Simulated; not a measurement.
**BeB2: from a trial structure to a relaxed crystal**

Computed with DFT PBE, scalar-relativistic, plane waves, PAW. Cutoff 420 eV, Γ-centred k mesh, Gaussian smearing, no spin polarisation in the final step.

BeB2 was placed on the MoSi2 (C11b) structure type (I4/mmm, No. 139), with Be in place of Mo, B in place of Si, at a guessed volume.

```xyz
3
Lattice="-1.2892 1.2892 3.1626 1.2892 -1.2892 3.1626 1.2892 1.2892 -3.1626" Properties=species:S:1:pos:R:3 pbc="T T T"
Be    0.0000    0.0000    0.0000
B     0.0000    0.0000    4.2063
B     0.0000    0.0000    2.1190
```

Cell and atoms relax at zero pressure; the relaxation can't lower the symmetry of the start. After a coarse first stage the cell is made exact in the group found at 0.06 Å.

Formation energies are uncorrected and refer to the elements' standard structures at the same level.

Task: Describe the relaxed structure.

Result: It keeps I4/mmm (No. 139). The result has the CaC2 structure. Conventional cell: a = 2.826 Å, c = 5.292 Å. Be has 2 B at 1.80 Å and 8 B at 2.17 Å; B has 1 B at 1.69 Å, 1 Be at 1.80 Å, 4 Be at 2.17 Å and 4 B at 2.22 Å.

```xyz
3
Lattice="-1.4132 1.4132 2.6458 1.4132 -1.4132 2.6458 1.4132 1.4132 -2.6458" Properties=species:S:1:pos:R:3 pbc="T T T"
Be    0.0000    0.0000    0.0000
B     0.0000    0.0000    3.4908
B     0.0000    0.0000    1.8008
```

Task: What are its volume, energy, density and gap?

Result: The volume per atom is 7.05 Å³. The density is 2.41 g/cm³, the energy over the elements is 0.57 eV/atom and the gap on the 22×22×22 mesh is 0 eV (a metal).

The final run used a 22×22×22 mesh on its 3-atom cell and 0.10 eV smearing. For metals, differences of a few meV/atom aren't resolved. Symmetry constrained the relaxation, so the result can be a saddle point. The steps took about 60 core-seconds in all.

Cost: 3 runs of about 0.99 core-minutes in all, on Arm Neoverse V2 (shared hosts).